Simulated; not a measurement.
Input and command of a plane-wave DFT calculation:

```yaml
crystal:
  lattice:
    - [4.8504600817, 0.0, 0.0]
    - [0.0, 4.8504600817, 0.0]
    - [0.0, 0.0, 4.8504600817]
  atoms:
    - { symbol: Na, position: [0.0, 0.5, 0.5] }
    - { symbol: Na, position: [0.5, 0.0, 0.5] }
    - { symbol: Na, position: [0.5, 0.5, 0.0] }
    - { symbol: Cl, position: [0.0, 0.0, 0.0] }
basis:
  ecutwfc: 420
kpoints:
  mp_grid: { grid: [10, 10, 10] }
hamiltonian:
  xc: pbe
scf:
  occupations: { method: gaussian, width: 0.1 }
output:
  forces: true
  stress: true
  eigenvalues: true
relax:
  adjacent_minimum: "off"
  f_tol: 0.01
  max_steps: 80
  cell: { stress_tol: 0.05 }
```

```bash
dft run input.yaml --threads 1 --pin off --max-ram 2560MiB --backend cpu --events-out ev --progress --plain --runs-dir out
```

Processor: Intel(R) Xeon(R) Platinum 8488C (Sapphire Rapids), 1 thread, on a host shared with other jobs.

Problem. How long does it run, and how much memory does it take?

Solution. About 23 s on 1 thread of Intel(R) Xeon(R) Platinum 8488C (Sapphire Rapids), on a shared host, peak memory 0.45 GiB. It solves 21 bands at 56 k points (the mesh reduced by the symmetry that the task leaves, which can be less than the crystal's) with about 2301 plane waves (on the last cell), in 26 SCF iterations over 4 ionic steps.
